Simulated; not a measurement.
Structure: SiSiHCl as a chair-type functionalised monolayer, at its r2SCAN minimum. In-plane lattice: a = 3.882 Å, b = 3.882 Å, γ = 120.0°; thickness between the outer nuclei 4.28 Å. Around Si lie 1 H at 1.50 Å and 3 Si at 2.36 Å; around Si lie 1 Cl at 2.06 Å and 3 Si at 2.36 Å; around H lie 1 Si at 1.50 Å; around Cl lie 1 Si at 2.06 Å.

The questions ask for values computed with an electronic-structure code on this geometry. All values are calculated for a non-magnetic cell, which may be hypothetical.

Given (12×12×1 mesh): The PBE gap is direct at Γ: 1.86 eV. The lowest empty level at M lies only 28 meV higher, so the place of the conduction bottom isn't settled.

(1) What does LDA give for the gap (12×12×1 mesh)?

(2) What does PBE0 give for the gap (6×6×1 mesh)?

(3) How does the gap change from PBE to r2SCAN0 (6×6×1)?

(4) Order these levels by the gap that they give, smallest first.
A. r2SCAN0
B. LC-ωPBE
C. PBE0
D. LDA
E. HSE06
F. r2SCAN
G. PBE

(5) Roughly how does the cost of the HSE06 run (6×6×1) compare with r2SCAN's (12×12×1)?

Results:

(1) With LDA the gap is 1.75 eV and direct, at Γ. The lowest empty level at M lies only 18 meV higher, so the place of the conduction bottom isn't settled. The gap differs by -0.11 eV from PBE's.

(2) PBE0 gives an indirect gap of 3.31 eV, from Γ to M; the least direct gap is 3.35 eV at Γ. The lowest empty level at Γ lies only 36 meV higher, so the place of the conduction bottom isn't settled. The gap differs by +1.45 eV from PBE's.

(3) The r2SCAN0 gap is indirect, 3.44 eV (Γ to M), below the direct gap of 3.49 eV at Γ. The gap differs by +1.58 eV from PBE's.

(4) D (1.75 eV), G (1.86 eV), F (2.14 eV), E (2.63 eV), C (3.31 eV), A (3.44 eV), B (7.20 eV).

(5) About 6 times as much (4 core-minutes against 40 core-seconds, on 4 threads of Arm Neoverse V2, on a shared host).

The meshes of the hybrids are coarse, so their gaps aren't converged to the digits shown.

For some runs the program warns that the potential is rough where the density is thin, which bears on empty states near the vacuum.
